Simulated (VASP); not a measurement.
**SrO: single point with PBE**

The system is SrO.

```
Sr O
1.0
     1.88730   -3.17255    0.00000
     1.88730    3.17255    0.00000
     0.00000    0.00000    6.52606
Sr O
2 2
Direct
  0.00000 0.50000 0.00000
  0.50000 0.00000 0.50000
  0.50000 0.50000 0.75000
  0.50000 0.50000 0.25000
```

The cell was built by a generator and needn't be a form met in nature.

The cell isn't the ideal one: species swapped into the CrO type (Cccm, No. 66).

```json
{
 "Program": "VASP 6.6.1",
 "Task": "single point",
 "Functional": "PBE",
 "Potentials or basis": "VASP PAW PBE potentials, release 64 (Sr_sv, O)",
 "Cutoff": "520 eV",
 "k mesh": "10 × 10 × 6",
 "Occupations": "gaussian, width 0.02 eV",
 "Spin": "no spin polarisation",
 "Dipole correction": "no",
 "Further INCAR settings": "ALGO = Fast; EDIFF = 1e-06; NBANDS = 24"
}
```

```yaml
Pressure: 0.6 GPa
Band_gap_on_the_k_mesh: 1.59 eV, indirect (least direct gap 1.67 eV)
```

Stress tensor (GPa, compression positive):
```
0.26 0.00 0.00
0.00 0.74 0.00
0.00 0.00 0.76
```

Levels at points of the mesh, in eV from the valence-band top:
| k point | band 13 | band 14 | band 15 | band 16 | band 17 | band 18 | band 19 | band 20 |
| --- | --- | --- | --- | --- | --- | --- | --- | --- |
| (0.00, 0.00, 0.00) | -0.70 | -0.35 | -0.20 | -0.08 | 1.59 | 3.20 | 4.68 | 5.74 |
| (0.50, 0.00, 0.00) | -1.43 | -1.10 | -0.89 | -0.57 | 4.10 | 5.72 | 5.91 | 6.04 |
| (0.50, 0.50, 0.00) | -1.01 | -0.56 | -0.53 | -0.38 | 3.69 | 4.12 | 4.42 | 6.42 |
| (0.00, 0.00, 0.50) | -1.05 | -1.05 | -0.25 | -0.25 | 2.65 | 2.65 | 5.47 | 5.47 |
| (0.50, 0.00, 0.50) | -1.65 | -1.12 | -0.32 | -0.30 | 3.94 | 4.66 | 5.72 | 6.87 |
| (0.50, 0.50, 0.50) | -0.98 | -0.98 | -0.76 | -0.76 | 4.14 | 4.14 | 5.04 | 5.04 |

Wall time 2.3 min on 1 thread of Intel(R) Xeon(R) 6975P-C (Granite Rapids), on a shared host, peak memory 0.33 GiB.

A k mesh can miss the band edges.
